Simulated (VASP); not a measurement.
# VASP 6.6.1 run: GeSe

INCAR

```
LWAVE = .FALSE.
GGA = PE
NSW = 0
ENCUT = 520
NELM = 120
LREAL = .FALSE.
LCHARG = .FALSE.
EDIFF = 1E-7
LASPH = .TRUE.
ALGO = All
SIGMA = 0.02
ISIF = 2
ISMEAR = -1
NBANDS = 17
IVDW = 21
PREC = Accurate
IBRION = -1
```

KPOINTS

```
KPOINTS created by Atomic Simulation Environment
0
Gamma
8 8 8
0 0 0
```

POSCAR

```
Ge Se
 1.0000000000000000
     0.0000000000000000    2.8108905653999998    2.7546727541000000
     2.8108905653999998    0.0000000000000000    2.7546727541000000
     2.8108905653999998    2.8108905653999998    0.0000000000000000
 Ge  Se
   1   1
Cartesian
  0.0000000000000000  0.0000000000000000  0.0000000000000000
  2.8108905653999998  2.8108905653999998  2.7546727541000000
```

The recommended PBE PAW datasets give the neutral cell 20 valence electrons.

Command

```
mpirun -np 1 vasp_std
```

OSZICAR

```
N       E                     dE             d eps       ncg     rms           ort
DAV:   1     0.121393909589E+03    0.12139E+03   -0.10050E+04  1003   0.282E+03
DAV:   2     0.654127656874E+01   -0.11485E+03   -0.11041E+03  1003   0.477E+02
DAV:   3    -0.813454827691E+01   -0.14676E+02   -0.14580E+02  1003   0.103E+02
DAV:   4    -0.850289114804E+01   -0.36834E+00   -0.36809E+00  1003   0.164E+01
DAV:   5    -0.850754458422E+01   -0.46534E-02   -0.46531E-02  1003   0.221E+00
SDA:   6    -0.828461797229E+01    0.22293E+00   -0.46531E-02  1003   0.483E+00   0.000E+00
CGA:   7    -0.840126413901E+01   -0.11665E+00   -0.11687E+00  1003   0.114E+00  -0.343E-02
CGA:   8    -0.841959922093E+01   -0.18335E-01   -0.18321E-01  1003   0.134E-01  -0.222E-04
CGA:   9    -0.842458013162E+01   -0.49809E-02   -0.49840E-02  1003   0.214E-02  -0.177E-04
CGA:  10    -0.842523552351E+01   -0.65539E-03   -0.65514E-03  1003   0.639E-03   0.278E-05
CGA:  11    -0.842538810651E+01   -0.15258E-03   -0.15250E-03  1003   0.126E-03   0.701E-05
CGA:  12    -0.842542143776E+01   -0.33331E-04   -0.33359E-04  1003   0.227E-04  -0.790E-06
CGA:  13    -0.842542952107E+01   -0.80833E-05   -0.81256E-05  1003   0.500E-05  -0.330E-06
CGA:  14    -0.842543079380E+01   -0.12727E-05   -0.12695E-05  1003   0.120E-05   0.194E-06
CGA:  15    -0.842543122361E+01   -0.42981E-06   -0.44852E-06  1003   0.340E-06  -0.167E-06
CGA:  16    -0.842543130915E+01   -0.85543E-07   -0.84756E-07  1003   0.835E-07   0.174E-07
   1 F= -.88060072E+01 E0= -.88059991E+01  d E =-.162382E-04
```

From OUTCAR

```
k-points           NKPTS =     59   k-points in BZ     NKDIM =     59   number of bands    NBANDS=     17

   NELECT =      20.0000    total number of electrons

   dimension x,y,z NGX =    30 NGY =   30 NGZ =   30
   dimension x,y,z NGXF=    60 NGYF=   60 NGZF=   60

  energy-cutoff  :      520.00
  volume of cell :       43.53
      direct lattice vectors                 reciprocal lattice vectors
     0.000000000  2.810890565  2.754672754    -0.177879568  0.177879568  0.181509763
     2.810890565  0.000000000  2.754672754     0.177879568 -0.177879568  0.181509763
     2.810890565  2.810890565  0.000000000     0.177879568  0.177879568 -0.181509763

 k-points in reciprocal lattice and weights: KPOINTS created by Atomic Simulation Env
   0.00000000  0.00000000  0.00000000       0.002
   0.12500000  0.00000000  0.00000000       0.016
   0.25000000  0.00000000  0.00000000       0.016
   0.37500000  0.00000000  0.00000000       0.016
   0.50000000  0.00000000  0.00000000       0.008
   0.12500000  0.12500000  0.00000000       0.004
   0.25000000  0.12500000  0.00000000       0.016
   0.37500000  0.12500000  0.00000000       0.016
   ...

 E-fermi :   5.5672

 k-point     1 :       0.0000    0.0000    0.0000
  band No.  band energies     occupation
      1     -19.7128      2.00000
      2     -19.7094      2.00000
      3     -19.7059      2.00000
      4     -19.7041      2.00000
      5     -19.7041      2.00000
      6      -9.6213      2.00000
      7       0.0416      2.00000
      8       2.9021      2.00000
      9       3.1580      2.00000
     10       3.1580      2.00000
     11       9.3942      0.00000
     12       9.3942      0.00000
     13       9.9733      0.00000
     14      11.3407      0.00000
     15      11.3407      0.00000
     16      11.5253      0.00000
     17      13.7793      0.00000

 k-point     2 :       0.1250    0.0000    0.0000
  band No.  band energies     occupation
      1     -19.7130      2.00000
      2     -19.7091      2.00000
      3     -19.7062      2.00000
      4     -19.7037      2.00000
      5     -19.7035      2.00000
      6      -9.4629      2.00000
      7      -0.7578      2.00000
      8       3.0015      2.00000
      9       3.1524      2.00000
     10       3.6095      2.00000
     11       8.5978      0.00000
     12       8.6166      0.00000
     13       9.1143      0.00000
     14      11.4210      0.00000
     15      11.7796      0.00000
     16      11.8786      0.00000
     17      14.8653      0.00000

 k-point     3 :       0.2500    0.0000    0.0000
  band No.  band energies     occupation
      1     -19.7138      2.00000
      2     -19.7090      2.00000
      3     -19.7066      2.00000
      4     -19.7025      2.00000
      5     -19.7018      2.00000
      6      -9.0184      2.00000
      7      -2.2368      2.00000
      8       3.0980      2.00000
      9       3.1681      2.00000
     10       4.3553      2.00000
     11       7.3295      0.00000
     12       7.3404      0.00000
     13       7.7440      0.00000
     14      11.9748      0.00000
     15      12.9845      0.00000
     16      13.0110      0.00000
     17      17.4273      0.00000

 ...

  Total      -0.19769    -0.19769     0.76381     0.00000     0.00000    -0.00000
  in kB      -7.27642    -7.27642    28.11303     0.00000     0.00000    -0.00000
  external pressure =        4.52 kB  Pullay stress =        0.00 kB

 POSITION                                       TOTAL-FORCE (eV/Angst)
 -----------------------------------------------------------------------------------
      0.00000      0.00000      0.00000         0.000000     -0.000000     -0.000000
      2.81089      2.81089      2.75467        -0.000000      0.000000      0.000000
 -----------------------------------------------------------------------------------
    total drift:                               -0.000000      0.000000      0.000000

  FREE ENERGIE OF THE ION-ELECTRON SYSTEM (eV)
  ---------------------------------------------------
  free  energy   TOTEN  =        -8.8060071853 eV

  energy  without entropy=       -8.8059909471  energy(sigma->0) =       -8.80599907
```

It converged. Results: gap between bands v and c on the k mesh 0.22 eV; least direct gap on the k mesh 0.22 eV; pressure 0.5 GPa. Band v is the last that the valence electrons fill when counted band by band, and c is the next.

On sound settings PBE gives a gap of 0.22 eV on its mesh and a pressure of 2.7 GPa for the intended cell.

The run took about 98 s on one core of a shared host (Intel Xeon Platinum 8488C) and held 0.23 GiB at most.
